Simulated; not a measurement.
Method: DFT PBE, scalar-relativistic, plane waves, PAW. All cells share a 420 eV cutoff and Γ-centred k meshes spaced at most about 0.3 Å⁻¹ (about 0.25 or finer for metals, 2π included). No spin polarisation.

These are static total energies at zero pressure.

Compare these two cells of Be4Se, each relaxed at this level.

A.

Space group P-43m (No. 215). a = 4.000 Å, b = 4.000 Å, c = 4.000 Å, α = 90.00°, β = 90.00°, γ = 90.00°
```csv
atom,site,symmetry,x,y,z
Be,4e,.3m,0.3086,0.3086,0.3086
Se,1a,-43m,0.0000,0.0000,0.0000
```

B.

Space group C222_1 (No. 20). a = 5.230 Å, b = 5.251 Å, c = 9.630 Å, α = 90.00°, β = 90.00°, γ = 90.00°
```
atom  site  symmetry       x       y       z
  Be    8c         1  0.2505  0.9998  0.3943
  Be    8c         1  0.5040  0.7541  0.4952
  Se    4b       .2.  0.5000  0.7492  0.2500
```

Task: Which form is favoured at zero pressure, and by what margin per atom?

Result: B is lower, by 119 meV/atom. A has space group P-43m (No. 215), 12.8 Å³/atom and no gap on its mesh; B has space group C222_1 (No. 20), 13.2 Å³/atom and no gap. Counting Be atoms around Se (those within 1.25 times the shortest such distance or 1.15 times the sum of covalent radii, 1.27 where that leaves under three), A has Se 4 and B has Se 6. The lower one is the more open, so pressure narrows the difference. Even the lower one lies +0.28 eV/atom against the reference forms of the elements (uncorrected), so neither is stable at this level. In A, Be has 1 Se at 2.14 Å and 3 Be at 2.16 Å; Se is surrounded by 4 Be at 2.14 Å. In B, around Be on its first site lie 5 Be at 2.04–2.14 Å and 2 Se at 2.32 Å; around Be on its second site lie 4 Be at 2.09–2.14 Å, 1 Se at 2.36 Å and 4 Be at 2.58–2.67 Å; around Se lie 6 Be at 2.32–2.36 Å. Origin: A, invented; B, invented, then shaken at random and relaxed again.

Cells relaxed within their symmetry can be saddle points.
